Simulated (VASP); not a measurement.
# Cr (Fmmm) in VASP: notebook

Runs on Cr. Level: r2SCAN. Tasks: single point, relaxation of cell and atoms.

Program: VASP 6.6.1. These are calculated values, not measurements. Logs are shortened: lines on timing, memory, paths and dates and some standing lists are left out, and cuts for length are marked.

## (1) Starting point

Symmetry: Fmmm, No. 69, orthorhombic system. The conventional cell has a = 2.760 Å, b = 3.972 Å, c = 8.611 Å, α = 90.00°, β = 90.00°, γ = 90.00°. Around Cr (site symmetry mm2) lie 7 Cr at 2.26 to 2.47 Å.

The cell was built by a generator and needn't be a form met in nature.

## (2) Single point, r2SCAN

POSCAR reads:

```
Cr
1.0
    0.0000000000      1.9861992266      4.3056529922
    1.3797504806      0.0000000000      4.3056529922
    1.3797504806      1.9861992266      0.0000000000
Cr
2
Direct
    0.1310342095      0.1310342095      0.8689657905
    0.8689657905      0.8689657905      0.1310342095
```

INCAR.step1 reads:

```
SYSTEM = Cr
PREC = Accurate
ENCUT = 520
ISMEAR = 0
SIGMA = 0.1
LREAL = .False.
LASPH = .True.
NELM = 60
NBANDS = 19
GGA = PE
ALGO = Normal
EDIFF = 1E-4
LWAVE = .True.
LCHARG = .False.
```

INCAR.step2 reads:

```
SYSTEM = Cr
PREC = Accurate
ENCUT = 520
EDIFF = 1E-6
ISMEAR = 0
SIGMA = 0.1
LREAL = .False.
LASPH = .True.
NELM = 60
ALGO = Normal
ISIF = 2
LWAVE = .False.
LCHARG = .True.
METAGGA = R2SCAN
LMIXTAU = .True.
LELF = .True.
LVHAR = .True.
NBANDS = 19
ISTART = 1
```

KPOINTS reads:

```
Automatic mesh
0
Gamma
  8 8 8
  0 0 0
```

Potentials or basis: VASP PAW PBE potentials, release 64 (Cr_pv).

Started as:

```
cat potpaw_PBE.64/Cr_pv/POTCAR > POTCAR
cp INCAR.step1 INCAR
mpirun -np 1 vasp_std > vasp.out
cp INCAR.step2 INCAR
mpirun -np 1 vasp_std > vasp.out
```

OUTCAR:

```text
SYSTEM = Cr
   PREC = Accurate
   ENCUT = 520
   EDIFF = 1E-6
   ISMEAR = 0
   LREAL = .False.
   LASPH = .True.
   NELM = 60
   ISIF = 2
   METAGGA = R2SCAN
   ISTART = 1

 ion  position               nearest neighbor table
   1  0.131  0.131  0.869-   2 2.26   2 2.47   2 2.47   2 2.85   2 2.85
   2  0.869  0.869  0.131-   1 2.26   1 2.47   1 2.47   1 2.85   1 2.85

  LATTYP: Found a face centered orthorhombic cell.
 ALAT       =     2.7595009612
 B/A-ratio  =     1.4395350859
 C/A-ratio  =     3.1206026399

  Lattice vectors:

 A1 = (   0.0000000000,   1.9861992266,   4.3056529922)
 A2 = (   1.3797504806,   0.0000000000,   4.3056529922)
 A3 = (   1.3797504806,   1.9861992266,   0.0000000000)

Analysis of symmetry for initial positions (statically):
=====================================================================
 Subroutine PRICEL returns:
 Original cell was already a primitive cell.

 Routine SETGRP: Setting up the symmetry group for a
 face centered orthorhombic supercell.

 Subroutine GETGRP returns: Found  8 space group operations
 (whereof  8 operations were pure point group operations)
 out of a pool of  8 trial point group operations.

The static configuration has the point symmetry D_2h.

Analysis of symmetry for dynamics (positions and initial velocities):
=====================================================================
 Subroutine PRICEL returns:
 Original cell was already a primitive cell.

 Routine SETGRP: Setting up the symmetry group for a
 face centered orthorhombic supercell.

 Subroutine GETGRP returns: Found  8 space group operations
 (whereof  8 operations were pure point group operations)
 out of a pool of  8 trial point group operations.

The dynamic configuration has the point symmetry D_2h.

 Subroutine INISYM returns: Found  8 space group operations
 (whereof  8 operations are pure point group operations),
 and found     1 'primitive' translations

----------------------------------------------------------------------------------------

                                     Primitive cell

  volume of cell :      23.5989

  direct lattice vectors                    reciprocal lattice vectors
     0.000000000  1.986199227  4.305652992    -0.362384364  0.251737083  0.116126404
     1.379750481  0.000000000  4.305652992     0.362384364 -0.251737083  0.116126404
     1.379750481  1.986199227  0.000000000     0.362384364  0.251737083 -0.116126404

  length of vectors
     4.741691160  4.521322713  2.418408311     0.456266729  0.456266729  0.456266729

  position of ions in fractional coordinates (direct lattice)
     0.131034210  0.131034210  0.868965790
     0.868965790  0.868965790  0.131034210

  ion indices of the primitive-cell ions
   primitive index   ion index
                 1           1
                 2           2

----------------------------------------------------------------------------------------

 KPOINTS: Automatic mesh

Automatic generation of k-mesh.
 Grid dimensions read from file:
 generate k-points for:    8    8    8

 Generating k-lattice:

  Cartesian coordinates                     Fractional coordinates (reciprocal lattice)
    -0.045298045  0.031467135  0.014515801     0.125000000  0.000000000  0.000000000
     0.045298045 -0.031467135  0.014515801    -0.000000000  0.125000000 -0.000000000
     0.045298045  0.031467135 -0.014515801     0.000000000  0.000000000  0.125000000

  Length of vectors
     0.057033341  0.057033341  0.057033341

  Shift w.r.t. Gamma in fractional coordinates (k-lattice)
     0.000000000  0.000000000  0.000000000

 Subroutine IBZKPT returns following result:
 ===========================================

 Found     95 irreducible k-points:

 Following reciprocal coordinates:
            Coordinates               Weight
  0.000000  0.000000  0.000000      1.000000
  0.125000  0.000000  0.000000      8.000000
  0.250000  0.000000  0.000000      8.000000
  0.375000 -0.000000 -0.000000      8.000000
  0.500000  0.000000  0.000000      4.000000
  0.125000  0.125000  0.000000      2.000000
[... 16 lines left out ...]
  0.250000  0.000000  0.125000      8.000000
  0.375000 -0.000000  0.125000      8.000000
 [... further k-points ...]
   k-points           NKPTS =     95   k-points in BZ     NKDIM =     95   number of bands    NBANDS=     19
   number of dos      NEDOS =    301   number of ions     NIONS =      2
   total plane-waves  NPLWV =  23328
   dimension x,y,z NGX =    36 NGY =   36 NGZ =   18
   dimension x,y,z NGXF=    72 NGYF=   72 NGZF=   36
   ions per type =               2
   NGX,Y,Z   is equivalent  to a cutoff of  12.62, 13.24, 12.37 a.u.
   NGXF,Y,Z  is equivalent  to a cutoff of  25.24, 26.47, 24.75 a.u.
 SYSTEM =  Cr
   PREC   = accura    normal or accurate (medium, high low for compatibility)
   ISTART =      1    job   : 0-new  1-cont  2-samecut
   ICHARG =      0    charge: 1-file 2-atom 10-const
   ISPIN  =      1    spin polarized calculation?
   LNONCOLLINEAR =      F non collinear calculations
   LSORBIT =      F    spin-orbit coupling
   LASPH  =      T    aspherical Exc in radial PAW
   ENCUT  =  520.0 eV  38.22 Ry    6.18 a.u.   8.82  8.41  4.50*2*pi/ulx,y,z
   NELM   =     60;   NELMIN=  2; NELMDL=  0     # of ELM steps
   EDIFF  = 0.1E-05   stopping-criterion for ELM
   LREAL  =      F    real-space projection
   EDIFFG = 0.1E-04   stopping-criterion for IOM
   NSW    =      0    number of steps for IOM
   IBRION =     -1    ionic relax: 0-MD 1-quasi-New 2-CG
   NFREE  =      0    steps in history (QN), initial steepest desc. (CG)
   ISIF   =      2    stress and relaxation
   ISYM   =      2    0-nonsym 1-usesym 2-fastsym
   POTIM  = 0.5000    time-step for ionic-motion
   TEBEG  =    0.0;   TEEND  =   0.0 temperature during run
   PSTRESS=    0.0 pullay stress
   NELECT =      24.0000    total number of electrons
   NUPDOWN=      -1.0000    fix difference up-down
   EMIN   =  10.00;   EMAX   =-10.00  energy-range for DOS
   EFERMI =   0.00;   METHOD = LEGACY
   ISMEAR =     0;   SIGMA  =   0.10  broadening in eV -4-tet -1-fermi 0-gaus
   EFERMI_NEDOS =   21; number of points for ismear=-14 and -15
   IALGO  =     38    algorithm
   IMIX   =      4    mixing-type and parameters
     AMIX     =   0.40;   BMIX     =  1.00
     AMIX_MAG =   1.60;   BMIX_MAG =  1.00
  volume/ion in A,a.u.               =      11.80        79.63
  Fermi-wavevector in a.u.,A,eV,Ry     =   1.646321  3.111095 36.876850  2.710372
  Thomas-Fermi vector in A             =   2.735969
   LORBIT       =      0    0 simple, 1 ext, 2 COOP (PROOUT), +10 PAW based schemes
   METAGGA = R2SCAN    functional components
   LHFCALC =     F    Hartree Fock is set to
   AEXX    =    0.0000 exact exchange contribution
   IVDW    =     0    specifies the selected vdW correction
   LEPSILON=     F    determine dielectric tensor
   LRPA    =     F    only Hartree local field effects (RPA)
 non-spin polarized calculation
 Gauss-broadening in eV      SIGMA  =   0.10
  energy-cutoff  :      520.00
  volume of cell :       23.60
 maximum number of plane-waves:       656
   NGX = 17   NGY = 17   NGZ =  9

 number of electron      23.9999995 magnetization

 Free energy of the ion-electron system (eV)
  ---------------------------------------------------
  ext. energy  EPLUGINS =         0.00000000
  ---------------------------------------------------
  free energy    TOTEN  =       -28.56152064 eV

  energy without entropy =      -28.55219803  energy(sigma->0) =      -28.55685934

 E-fermi :  10.6925     XC(G=0): -14.7518

 val. band max:       10.6750194838   @ k =   0.3750   0.2500   0.1250
 cond. band min:      10.7062913212   @ k =   0.3750   0.1250   0.2500
 fundamental gap:      0.0312718374
 Fermi energy:        10.6925132448

 k-point     1 :       0.0000    0.0000    0.0000
  band No.  band energies     occupation
      1     -34.6110      2.00000
      2     -33.6553      2.00000
      3     -33.5904      2.00000
      4     -33.4596      2.00000
      5     -33.3990      2.00000
      6     -33.3947      2.00000
[... 11 lines left out ...]
     18      13.0308      0.00000
     19      14.1359      0.00000

 k-point     2 :       0.1250    0.0000    0.0000
  band No.  band energies     occupation
      1     -34.5674      2.00000
      2     -33.7426      2.00000
      3     -33.6759      2.00000
      4     -33.5069      2.00000
      5     -33.4500      2.00000
      6     -33.4044      2.00000
[... 11 lines left out ...]
     18      13.7391      0.00000
     19      14.1502      0.00000

 k-point     3 :       0.2500    0.0000    0.0000
  band No.  band energies     occupation
      1     -34.4650      2.00000
      2     -34.0218      2.00000
      3     -33.9268      2.00000
      4     -33.5592      2.00000
      5     -33.5063      2.00000
      6     -33.4283      2.00000
[... 11 lines left out ...]
     18      14.1243      0.00000
     19      14.1876      0.00000

 k-point     4 :       0.3750   -0.0000   -0.0000
  band No.  band energies     occupation
      1     -34.4147      2.00000
      2     -34.3234      2.00000
      3     -34.1157      2.00000
      4     -33.6135      2.00000
      5     -33.5202      2.00000
      6     -33.4633      2.00000
[... 11 lines left out ...]
     18      14.1234      0.00000
     19      14.1783      0.00000

 k-point     5 :       0.5000    0.0000    0.0000
  band No.  band energies     occupation
      1     -34.4592      2.00000
      2     -34.4428      2.00000
      3     -34.1260      2.00000
      4     -33.6399      2.00000
      5     -33.5189      2.00000
      6     -33.4848      2.00000
[... 11 lines left out ...]
     18      14.1369      0.00000
     19      14.6215      0.00000
[... 334 lines left out ...]
      2     -33.9079      2.00000
      3     -33.7239      2.00000
      4     -33.5206      2.00000
      5     -33.4602      2.00000
      6     -33.3941      2.00000
[... 11 lines left out ...]
     18      13.5700      0.00000
     19      14.1839      0.00000

 k-point    22 :       0.1250    0.0000    0.1250
  band No.  band energies     occupation
      1     -34.5700      2.00000
      2     -33.7126      2.00000
      3     -33.6458      2.00000
      4     -33.6230      2.00000
      5     -33.5324      2.00000
      6     -33.3848      2.00000
[... 11 lines left out ...]
     18      14.0845      0.00000
     19      14.1364      0.00000

 k-point    23 :       0.2500    0.0000    0.1250
  band No.  band energies     occupation
      1     -34.4989      2.00000
      2     -33.9367      2.00000
      3     -33.8991      2.00000
      4     -33.6317      2.00000
      5     -33.5931      2.00000
      6     -33.3892      2.00000
[... 11 lines left out ...]
     18      14.1327      0.00000
     19      14.1903      0.00000

 k-point    24 :       0.3750   -0.0000    0.1250
  band No.  band energies     occupation
      1     -34.4226      2.00000
      2     -34.2424      2.00000
      3     -34.1384      2.00000
      4     -33.6629      2.00000
      5     -33.6061      2.00000
      6     -33.4216      2.00000
[... 11 lines left out ...]
     18      14.1295      0.00000
     19      14.1877      0.00000

 [... further k-points ...]

------------------------ aborting loop because EDIFF is reached ----------------------------------------

  FORCE on cell =-STRESS in cart. coord.  units (eV):
  Direction    XX          YY          ZZ          XY          YZ          ZX
  --------------------------------------------------------------------------------------
  -------------------------------------------------------------------------------------
  Total        0.0885540      0.0914985      0.1823375      0.0000000      0.0000000      0.0000000
  in kB        6.0121032      6.2120075     12.3792441      0.0000000      0.0000000      0.0000000
  external PRESSURE =       8.2011183 kB  Pullay stress =       0.0000000 kB

 VOLUME and BASIS-vectors are now :
 -----------------------------------------------------------------------------
  energy-cutoff  :      520.00
  volume of cell :       23.60
      direct lattice vectors                 reciprocal lattice vectors
     0.000000000  1.986199227  4.305652992    -0.362384364  0.251737083  0.116126404
     1.379750481  0.000000000  4.305652992     0.362384364 -0.251737083  0.116126404
     1.379750481  1.986199227  0.000000000     0.362384364  0.251737083 -0.116126404

 POSITION                                       TOTAL-FORCE (eV/Angst)
 -----------------------------------------------------------------------------------
      1.37975      1.98620      1.12838         0.000000      0.000000      0.026539
      1.37975      1.98620      7.48293         0.000000      0.000000     -0.026539
 -----------------------------------------------------------------------------------
    total drift:                                0.000000      0.000000      0.000000

  FREE ENERGIE OF THE ION-ELECTRON SYSTEM (eV)
  ---------------------------------------------------
  free  energy   TOTEN  =       -28.5615206415 eV

  energy  without entropy=      -28.5521980304  energy(sigma->0) =      -28.55685934
```

It took 1.8 min on 1 thread of Intel Xeon Platinum 8488C (Sapphire Rapids), shared host; peak memory 0.19 GiB.

What came out:

| Item | Value |
| --- | --- |
| Free energy | -28.5615 eV |
| Pressure | 0.8 GPa |
| Largest force | 0.027 eV/Å |
| Band gap on the k mesh | none (metal or under the smearing width) |

Forces in eV/Å, atoms in the order of the input:
```
Cr   0.000  0.000  0.027
Cr   0.000  0.000 -0.027
```

Levels at points of the mesh, in eV from the Fermi level:
```csv
k point,band 8,band 9,band 10,band 11,band 12,band 13,band 14,band 15,band 16,band 17
"(0.00, 0.00, 0.00)",-3.99,-2.36,-1.93,-1.63,-0.07,0.93,0.95,1.32,1.33,1.49
"(0.50, 0.00, 0.00)",-4.18,-2.82,-2.68,-0.62,0.16,0.85,1.95,2.24,2.36,3.44
"(0.50, 0.50, 0.00)",-6.16,-2.95,-2.33,-1.18,-0.58,-0.18,1.09,1.22,1.29,2.49
"(0.50, 0.00, 0.50)",-4.45,-3.48,-0.99,-0.43,0.24,1.34,1.46,2.96,3.04,3.10
"(0.00, 0.50, 0.50)",-3.35,-2.91,-2.64,-1.83,-0.49,1.81,2.32,2.86,3.14,3.44
```

Caveat: the PAW data sets were made with another functional, which shifts forces and pressure a little; the run has no spin polarisation.

## (3) Relaxation of cell and atoms, r2SCAN

POSCAR reads:

```
Cr
1.0
    0.0000000000      1.9632256951      4.3367372682
    1.3844520235      0.0000000000      4.3367372682
    1.3844520235      1.9632256951      0.0000000000
Cr
2
Direct
    0.1308788568      0.1308788568      0.8691211432
    0.8691211432      0.8691211432      0.1308788568
```

INCAR.step1 reads:

```
SYSTEM = Cr
ALGO = Normal ; EDIFF = 1E-4
ENCUT = 600 ; GGA = PE
ISMEAR = 0 ; LASPH = .True.
LCHARG = .False. ; LREAL = .False.
LWAVE = .True. ; NELM = 60
PREC = Accurate ; SIGMA = 0.1
```

INCAR.step2 reads:

```
SYSTEM = Cr
ALGO = Normal ; EDIFF = 1E-6
EDIFFG = -0.04 ; ENCUT = 600
IBRION = 2 ; ISIF = 3
ISMEAR = 0 ; ISTART = 1
LASPH = .True. ; LCHARG = .False.
LMIXTAU = .True. ; LREAL = .False.
LWAVE = .False. ; METAGGA = R2SCAN
NELM = 60 ; NSW = 90
PREC = Accurate ; SIGMA = 0.1
```

KPOINTS reads:

```
k-points
0
Gamma
  8 8 8
  0 0 0
```

Potentials or basis: VASP PAW PBE potentials, release 64 (Cr_pv).

Started as:

```
cat potpaw_PBE.64/Cr_pv/POTCAR > POTCAR
cp INCAR.step1 INCAR
mpirun -np 1 vasp_std > vasp.out
cp INCAR.step2 INCAR
mpirun -np 1 vasp_std > vasp.out
```

Run time: 11 min. Hardware: 1 thread of Intel Xeon Platinum 8488C (Sapphire Rapids), shared host; peak memory 0.21 GiB.

Results (log left out):

```
Free energy                            : -28.5623 eV
Relaxed volume                         : 11.83 Å³/atom
Relaxed cell                           : a = 4.756 Å, b = 4.537 Å, c = 2.416 Å, α = 80.01°, β = 69.98°, γ = 30.02°
Space group after relaxing (to 0.05 Å) : Fmmm (No. 69)
Energy gained by relaxing              : 0.7 meV/atom
Ionic steps                            : 6
Pressure after relaxing                : 0.2 GPa
Largest force after relaxing           : 0.004 eV/Å
Band gap on the k mesh                 : none (metal or under the smearing width)
```

Forces in eV/Å, atoms in the order of the input:
```
Cr   0.000  0.000  0.004
Cr   0.000  0.000 -0.004
```

Stress tensor (GPa, compression positive):
```
0.27 0.00 0.00
0.00 0.22 0.00
0.00 0.00 0.03
```

The path:
| step | energy change (eV) | largest force (eV/Å) | pressure (GPa) | volume (Å³) |
| --- | --- | --- | --- | --- |
| 1 | 0.0000 | 0.0139 | 0.91 | 23.57 |
| 2 | -0.0003 | 0.0132 | -1.37 | 23.80 |
| 3 | -0.0006 | 0.0129 | -0.46 | 23.71 |
| 4 | -0.0012 | 0.0038 | -0.20 | 23.69 |
| 5 | -0.0013 | 0.0006 | -0.09 | 23.68 |
| 6 | -0.0014 | 0.0038 | 0.17 | 23.65 |

Final structure:
```
Cr
1.0
     0.00000    1.98351    4.32244
     1.37929    0.00000    4.32244
     1.37929    1.98351    0.00000
Cr
2
Direct
  0.13108 0.13108 0.86892
  0.86892 0.86892 0.13108
```

Levels at points of the mesh, in eV from the Fermi level:
```tsv
k point	band 8	band 9	band 10	band 11	band 12	band 13	band 14	band 15	band 16
(0.00, 0.00, 0.00)	-4.00	-2.37	-1.94	-1.65	-0.13	0.95	0.96	1.33	1.35
(0.50, 0.00, 0.00)	-4.17	-2.83	-2.68	-0.62	0.14	0.87	1.95	2.23	2.35
(0.50, 0.50, 0.00)	-6.17	-2.96	-2.33	-1.20	-0.62	-0.14	1.10	1.24	1.29
(0.50, 0.00, 0.50)	-4.43	-3.49	-0.99	-0.42	0.25	1.38	1.41	2.97	3.04
(0.00, 0.50, 0.50)	-3.36	-2.91	-2.63	-1.80	-0.47	1.78	2.28	2.88	3.14
```

Caveat: the PAW data sets were made with another functional, which shifts forces and pressure a little; the run has no spin polarisation. Spin polarisation is off, so any magnetic state and its effect on volume and gap are missing.

(Continued in part 2 of 2.)
